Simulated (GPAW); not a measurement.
# CuO (F-43m) in GPAW: notebook

Aim: see how the results for CuO move with the level of theory and the settings. Levels: r2SCAN+U, PBE. Tasks: single point, band structure.

Program: GPAW 26.7.0. These are calculated values, not measurements. Logs are shortened: lines on timing, memory, paths and dates and some standing lists are left out, and cuts for length are marked. The log counts tension as positive stress, the text compression.

### Step 1. Starting point

It takes space group F-43m (No. 216, cubic). Conventional cell: a = 4.655 Å, b = 4.655 Å, c = 4.655 Å, α = 90.00°, β = 90.00°, γ = 90.00°. Around Cu (site symmetry -43m) lie 4 O at 2.02 Å. O (site symmetry -43m) has 4 Cu at 2.02 Å as nearest neighbours.

Measurements of this composition are mostly on another form, of space group No. 15.

### Step 2. Single point, r2SCAN+U, collinear spin, zero start

File run.py:

```python
from ase import Atoms
from ase.dft.bandgap import bandgap
from ase.io import write
from ase.units import GPa
from gpaw import GPAW, PW

atoms = Atoms(['Cu', 'O'],
              cell=[[0.0, 2.32725273, 2.32725273],
                    [2.32725273, 0.0, 2.32725273],
                    [2.32725273, 2.32725273, 0.0]],
              scaled_positions=[[0.0, 0.0, 0.0],
                                [0.25, 0.25, 0.25]],
              pbc=True)
atoms.set_initial_magnetic_moments([0.0, 0.0])

calc = GPAW(mode=PW(800),
            xc='MGGA_X_R2SCAN+MGGA_C_R2SCAN',
            kpts={'size': (7, 7, 7), 'gamma': True},
            occupations={'name': 'methfessel-paxton', 'order': 0, 'width': 0.05},
            setups={'Cu': ':d,8.0'},
            spinpol=True,
            nbands=19,
            convergence={'density': 1e-05, 'energy': 1e-05},
            maxiter=150,
            txt='gpaw.txt')
atoms.calc = calc
energy = atoms.get_potential_energy()
forces = atoms.get_forces()
stress = atoms.get_stress()
calc.write('gs.gpw')
write('result.traj', atoms)
print(f'Energy: {energy:.6f} eV')
print('Forces (eV/A):')
print(forces.round(4))
print('Stress (GPa):', (stress / GPa).round(3))
print('Moments:', calc.get_magnetic_moments().round(3))
print('Fermi level:', round(calc.get_fermi_level(), 4), 'eV')
print(f'Gap: {bandgap(calc)[0]:.4f} eV, direct: {bandgap(calc, direct=True)[0]:.4f} eV')
```

Potentials or basis: GPAW PAW data sets (gpaw-data 1.2.1), pw.

Run with:

```bash
> OMP_NUM_THREADS=1 python run.py
```

gpaw.txt:

```text
__  _  _
 | _ |_)|_||  |
 |__||  | ||/\| - 26.7.0

Input parameters:
  mode=PW(ecut=800.0),
  convergence={'density': 1e-05, 'energy': 1e-05},
  kpts=MonkhorstPack(size=(7, 7, 7), gamma=True),
  maxiter=150,
  nbands=19,
  occupations=Occupations(name='methfessel-paxton', order=0, width=0.05),
  setups={'Cu': ':d,8.0'},
  spinpol=True,
  xc=XC(name='MGGA_X_R2SCAN+MGGA_C_R2SCAN')

Diagonalizing LCAO Hamiltonian
Converting LCAO to pw mode

           O

       Cu

Atoms  # Å, Bohr magnetons
|   | symbol |        x |        y |        z |    initial magnetic moments |
|---|--------|----------|----------|----------|-----------------------------|
| 0 |     Cu | 0.000000 | 0.000000 | 0.000000 | ( 0.0000,  0.0000,  0.0000) |
| 1 |      O | 1.163626 | 1.163626 | 1.163626 | ( 0.0000,  0.0000,  0.0000) |

Unit cell  # Å
| periodic |        x |        y |        z |  lengths |    angles |
|----------|----------|----------|----------|----------|-----------|
|      yes | 0.000000 | 2.327253 | 2.327253 | 3.291232 | 60.000000 |
|      yes | 2.327253 | 0.000000 | 2.327253 | 3.291232 | 60.000000 |
|      yes | 2.327253 | 2.327253 | 0.000000 | 3.291232 | 60.000000 |

Number of symmetries: 24
Symmetry operations  # r_c * U_cc + t_c -> r_c
|    | kind |            matrix            |
|----|------|------------------------------|
|  0 |  E   |  1, 0, 0,  0, 1, 0,  0, 0, 1 |
|  1 |  σ   |  1, 0, 0,  0, 0, 1,  0, 1, 0 |
|  2 |  σ   |  1, 0,-1,  0, 1,-1,  0, 0,-1 |
|  3 |  C3  |  1, 0,-1,  0, 0,-1,  0, 1,-1 |
|  4 |  C3  |  1,-1, 0,  0,-1, 1,  0,-1, 0 |
|  5 |  σ   |  1,-1, 0,  0,-1, 0,  0,-1, 1 |
|  6 |  σ   |  0, 1, 0,  1, 0, 0,  0, 0, 1 |
|  7 |  C3  |  0, 1, 0,  0, 0, 1,  1, 0, 0 |
|  8 |  C2  |  0, 1,-1,  1, 0,-1,  0, 0,-1 |
|  9 |  S4  |  0, 1,-1,  0, 0,-1,  1, 0,-1 |
| 10 |  C3  |  0, 0, 1,  1, 0, 0,  0, 1, 0 |
| 11 |  σ   |  0, 0, 1,  0, 1, 0,  1, 0, 0 |
| 12 |  S4  |  0, 0,-1,  1, 0,-1,  0, 1,-1 |
| 13 |  C3  |  0, 0,-1,  0, 1,-1,  1, 0,-1 |
| 14 |  S4  |  0,-1, 1,  1,-1, 0,  0,-1, 0 |
| 15 |  C2  |  0,-1, 1,  0,-1, 0,  1,-1, 0 |
| 16 |  C3  |  0,-1, 0,  1,-1, 0,  0,-1, 1 |
| 17 |  S4  |  0,-1, 0,  0,-1, 1,  1,-1, 0 |
| 18 |  S4  | -1, 1, 0, -1, 0, 1, -1, 0, 0 |
| 19 |  C3  | -1, 1, 0, -1, 0, 0, -1, 0, 1 |
| 20 |  C3  | -1, 0, 1, -1, 1, 0, -1, 0, 0 |
| 21 |  S4  | -1, 0, 1, -1, 0, 0, -1, 1, 0 |
| 22 |  σ   | -1, 0, 0, -1, 1, 0, -1, 0, 1 |
| 23 |  C2  | -1, 0, 0, -1, 0, 1, -1, 1, 0 |

BZ-sampling:
  Number of BZ points: 343
  Number of IBZ points: 20

  Monkhorst-Pack size: [7, 7, 7]
  Monkhorst-Pack shift: [0, 0, 0]

K-points  # in reciprocal-cell coordinates
|     |                                coordinates |     weight |
|-----|--------------------------------------------|------------|
|   0 | (  0.00000000,   0.00000000,   0.00000000) | 0.00291545 |
|   1 | (  0.14285714,   0.14285714,   0.00000000) | 0.01749271 |
|   2 | (  0.14285714,   0.14285714,   0.14285714) | 0.02332362 |
|   3 | (  0.28571429,   0.14285714,   0.14285714) | 0.03498542 |
|   4 | (  0.28571429,   0.28571429,   0.00000000) | 0.01749271 |
|   5 | (  0.28571429,   0.28571429,   0.14285714) | 0.06997085 |
|   6 | (  0.28571429,   0.28571429,   0.28571429) | 0.02332362 |
|   7 | (  0.42857143,  -0.28571429,  -0.28571429) | 0.03498542 |
|   8 | (  0.42857143,   0.28571429,  -0.42857143) | 0.13994169 |
|   9 | (  0.42857143,   0.28571429,  -0.28571429) | 0.06997085 |
| ... |                                            |            |
|  19 | (  0.42857143,   0.42857143,   0.42857143) | 0.02332362 |

Plane wave coefficients: 1313
Cutoff: 800.0 eV

Spin-components: 2 (collinear spins)
Bands:           19
Projectors:      11
Spin-degeneracy: 1
Datatype:        complex128

Parallelization:
  kpt:    1
  domain: 1
  band:   1

Density:
  Valence electrons: 17.0
  Components: 2
  Grid points: [24 24 24]
  Charge: 0.0  # |e|

Potential:
  Grid points: [24 24 24]

species:
  Cu:
    name:    Copper
    Z:       29.0
    valence: 11
    core:    18
    charge:  0.0  # [|e|]
    Hubbard: {U: 8.0,  # eV
              l: 2,
              scale: True}
    compensation charges:
      type: gauss
      rc: 0.33  # [Å]
      lmax: 2
    cutoffs:
      filter: 2.06  # [Å]
      core: 2.43  # [Å]
    projectors
    | kind |    occ | energy [eV] | rcut [Å] |
    |------|--------|-------------|----------|
    |   4s |  1.000 |      -4.609 |    1.164 |
    |   4p |  0.000 |      -0.698 |    1.164 |
    |   3d | 10.000 |      -5.039 |    1.058 |
    |    s |        |      22.603 |    1.164 |
    |    p |        |      26.513 |    1.164 |
    |    d |        |      22.172 |    1.058 |

    Using partial waves for Cu as LCAO basis

  O:
    name:    Oxygen
    Z:       8.0
    valence: 6
    core:    2
    charge:  0.0  # [|e|]
    compensation charges:
      type: gauss
      rc: 0.21  # [Å]
      lmax: 2
    cutoffs:
      filter: 1.17  # [Å]
      core: 0.83  # [Å]
    projectors
    | kind |    occ | energy [eV] | rcut [Å] |
    |------|--------|-------------|----------|
    |   2s |  2.000 |     -23.961 |    0.688 |
    |   2p |  4.000 |      -9.029 |    0.598 |
    |    s |        |       3.251 |    0.688 |
    |    p |        |      18.182 |    0.598 |
    |    d |        |       0.000 |    0.619 |

    Using partial waves for O as LCAO basis

Reference energy: -47062.304142  # eV

eigensolver:
  PPCG
  Converge bands: occupied
  niter=2

density mixing:
  MSR1-Mixer
  Pratt-step length: 0.05
  Maximum mixing coefficient: 0.75
  Old densities: 10
  SVD Regularization: 0.005
  Good broyden scale: 1.0
  Trust region scale: 1.0
  Backstep threshold: 4.0
  History deletion threshold: 6.0
  Fourier metric: weight=20.0, sigma=0.015

occupation numbers:
  Methfessel-Paxton:
    width: 0.0500  # eV
    order: 0

poisson solver:
  ecut: 6400.0  # eV

xc functional:
  name: MGGA_X_R2SCAN+MGGA_C_R2SCAN with 2 nearest neighbor stencil

convergence criteria:
- Maximum integral of absolute [dens]ity change: 1e-05 electrons / valence electron
- Maximum [total energy] change in last 3 cyles: 1e-05 eV / valence electron
- Maximum integral of absolute [eigenst]ate change: 4e-08 eV^2 / valence electron
maximum number of iterations: 150

SCF iterations
|iter     | |      energy | eigst |  dens |  magmom |
|---------|-|-------------|-------|-------|---------|
|iter:   1| |  -19.894195 | -0.11 |       |  +0.0000|
|iter:   2| |  -16.679074 | -1.20 | -1.02 |  +0.0000|
|iter:   3| |  -16.122236 | -2.02 | -1.09 |  -0.0000|
|iter:   4| |  -16.158259 | -2.51 | -1.54 |  -0.0000|
|iter:   5| |  -16.177928 | -2.83 | -1.67 |  -0.0000|
|iter:   6| |  -16.182149 | -3.55 | -2.15 |  -0.0000|
|iter:   7| |  -16.182369 | -4.86 | -3.01 |  -0.0000|
|iter:   8| |  -16.182458 | -5.57 | -3.31 |  -0.0000|
|iter:   9| |  -16.182458c| -7.38 | -4.16 |  -0.0000|
|iter:  10| |  -16.182459c| -8.34c| -4.64 |  -0.0000|
|iter:  11| |  -16.182459c| -7.81c| -5.25c|  -0.0000|

Converged in 11 steps
Energy contributions relative to reference atoms: (reference = -47062.304142)

Energy contributions:
  Kinetic:          34.008766
  Coulomb:         -32.640781
  Zero:              0.125211
  External:          0.000000
  Xc:              -17.674937
  Entropy:          -0.001437
  Spinorbit:         0.000000
  ----------------------------
  Free energy:     -16.183177
  Extrapolated:    -16.182459

dipole moment: (-10.717163, -10.717163, -10.717163)  # |e|*Ang

Total magnetic moment: (0.000000, 0.000000, -0.000000)

Local magnetic moments
|        x |        y |         z |
|----------|----------|-----------|
| 0.000000 | 0.000000 | -0.000000 |  # Cu   0
| 0.000000 | 0.000000 | -0.000000 |  # O    1

Fermi level: 2.366
Eigenvalues  # (at kpt = [0.000, 0.000, 0.000])
| band index |      eig [eV] | occ [0-1] |      eig [eV] | occ [0-1] |
|------------|---------------|-----------|---------------|-----------|
|          0 |       -16.226 |     1.000 |       -16.226 |     1.000 |
|          1 |        -2.226 |     1.000 |        -2.226 |     1.000 |
|          2 |        -2.226 |     1.000 |        -2.226 |     1.000 |
|          3 |        -2.226 |     1.000 |        -2.226 |     1.000 |
|          4 |        -0.804 |     1.000 |        -0.804 |     1.000 |
|          5 |        -0.804 |     1.000 |        -0.804 |     1.000 |
|          6 |         3.141 |     0.000 |         3.141 |     0.000 |
|          7 |         3.141 |     0.000 |         3.141 |     0.000 |
|          8 |         3.141 |     0.000 |         3.141 |     0.000 |
|          9 |         4.759 |     0.000 |         4.759 |     0.000 |
|         10 |        18.336 |     0.000 |        18.336 |     0.000 |
|         11 |        18.336 |     0.000 |        18.336 |     0.000 |
|         12 |        18.336 |     0.000 |        18.336 |     0.000 |
|         13 |        24.172 |     0.000 |        24.172 |     0.000 |
|        ... |               |           |               |           |
|         18 |        26.006 |     0.000 |        26.006 |     0.000 |

No gap
No difference between direct/indirect transitions

Forces  # eV/Ang
|        x |       y |        z |
|----------|---------|----------|
|  0.00000 | 0.00000 |  0.00000 |  # Cu   0
| -0.00000 | 0.00000 | -0.00000 |  # O    1

Stress tensor  # eV/Ang^3
|         x |         y |         z |
|-----------|-----------|-----------|
|  0.080106 |  0.000000 | -0.000000 |
|  0.000000 |  0.080106 | -0.000000 |
| -0.000000 | -0.000000 |  0.080106 |

# Writing to gs.gpw (mode='')
```

Wall time 89 s (1 thread of Arm Neoverse V1, shared host); peak memory 0.27 GiB.

What came out:

```
Free energy            : -16.1832 eV
Pressure               : -12.8 GPa
Band gap on the k mesh : none (metal or under the smearing width)
Net moment             : 0.00 μB per cell
```

Caveat: with this Cu data set, volumes or pressures lay over 1.5 % or 2 GPa off other programs in two to four cells of ten; the PAW data sets were made with another functional, which shifts forces and pressure a little.

### Step 3. Band structure, PBE, 12.59 Å³/atom

File run.py:

```python
from ase.dft.bandgap import bandgap
from ase.io import read, write
from ase.units import GPa
from gpaw import GPAW, PW

atoms = read('POSCAR')

calc = GPAW(mode=PW(800),
            xc='PBE',
            kpts={'size': (8, 8, 8), 'gamma': True},
            occupations={'name': 'fermi-dirac', 'width': 0.05},
            nbands=19,
            convergence={'density': 1e-05, 'energy': 1e-05},
            maxiter=150,
            txt='gpaw.txt')
atoms.calc = calc
energy = atoms.get_potential_energy()
forces = atoms.get_forces()
stress = atoms.get_stress()
calc.write('gs.gpw')
write('result.traj', atoms)
print(f'Energy: {energy:.6f} eV')
print('Forces (eV/A):')
print(forces.round(4))
print('Stress (GPa):', (stress / GPa).round(3))
print('Fermi level:', round(calc.get_fermi_level(), 4), 'eV')
print(f'Gap: {bandgap(calc)[0]:.4f} eV, direct: {bandgap(calc, direct=True)[0]:.4f} eV')

path = atoms.cell.bandpath('GXLTWRX1ZGYSW,L1Y,Y1Z', npoints=60, eps=1e-4)
bs_calc = calc.fixed_density(kpts=path, symmetry='off', nbands=28,
                             convergence={'bands': 'CBM+6.0', 'eigenstates': 1e-6}, txt='bands.txt')
bs = bs_calc.band_structure()
bs.write('bs.json')
print(f'Gap on the path: {bandgap(bs_calc)[0]:.4f} eV')
```

File POSCAR:

```
CuO
1.0
   -0.0698175819      2.3272527300      2.3272527300
    2.3272527300     -0.0698175819      2.3272527300
    2.2574351481      2.2574351481      0.0000000000
Cu O
1 1
Direct
    0.0000000000      0.0000000000      0.0000000000
    0.2500000000      0.2500000000      0.2500000000
```

Potentials or basis: GPAW PAW data sets (gpaw-data 1.2.1), pw.

Run with:

```bash
> OMP_NUM_THREADS=1 python run.py
```

Run time: 2.1 min. Hardware: 1 thread of Arm Neoverse N1, shared host; peak memory 0.28 GiB.

Results (log left out):

```
Free energy             : -9.6536 eV
Pressure                : -8.1 GPa
Largest force           : 0.140 eV/Å
Band gap along the path : none (metal or under the smearing width)
```

Caveat: with this Cu data set, volumes or pressures lay over 1.5 % or 2 GPa off other programs in two to four cells of ten; the density grid can change from cell to cell, which puts small steps into energies and stress; an odd number of electrons without spin polarisation forces a metal; a magnetic or distorted state may lie lower; the run has no spin polarisation; semilocal functionals often make such compounds metallic where correlation or magnetic order opens a gap, which also shifts bond lengths.

### Step 4. Band structure, PBE, 12.60 Å³/atom

run.py is that of step 3.

File POSCAR:

```
CuO
1.0
   -0.0465450546      2.3272527300      2.3272527300
    2.3272527300     -0.0465450546      2.3272527300
    2.2807076754      2.2807076754      0.0000000000
Cu O
1 1
Direct
    0.0000000000      0.0000000000      0.0000000000
    0.2500000000      0.2500000000      0.2500000000
```

Run with:

```bash
> OMP_NUM_THREADS=1 python run.py
```

Wall time 2.1 min (1 thread of Arm Neoverse N1, shared host); peak memory 0.28 GiB.

It converged, with:

* Free energy: -9.6617 eV
* Pressure: -8.4 GPa
* Largest force: 0.091 eV/Å
* Band gap along the path: none (metal or under the smearing width)

Caveat: with this Cu data set, volumes or pressures lay over 1.5 % or 2 GPa off other programs in two to four cells of ten; the density grid can change from cell to cell, which puts small steps into energies and stress; an odd number of electrons without spin polarisation forces a metal; a magnetic or distorted state may lie lower; the run has no spin polarisation; semilocal functionals often make such compounds metallic where correlation or magnetic order opens a gap, which also shifts bond lengths.

### Step 5. The reference run

An earlier run on the cell as given: functional PBE; potentials or basis GPAW PAW data sets (gpaw-data 1.2.1); cutoff 800 eV; basis pw; k mesh 10 × 10 × 10; occupations fermi-dirac, width 0.05 eV; no spin polarisation.

* Pressure: -8.5 GPa
* Band gap on the k mesh: none (metal or under the smearing width)
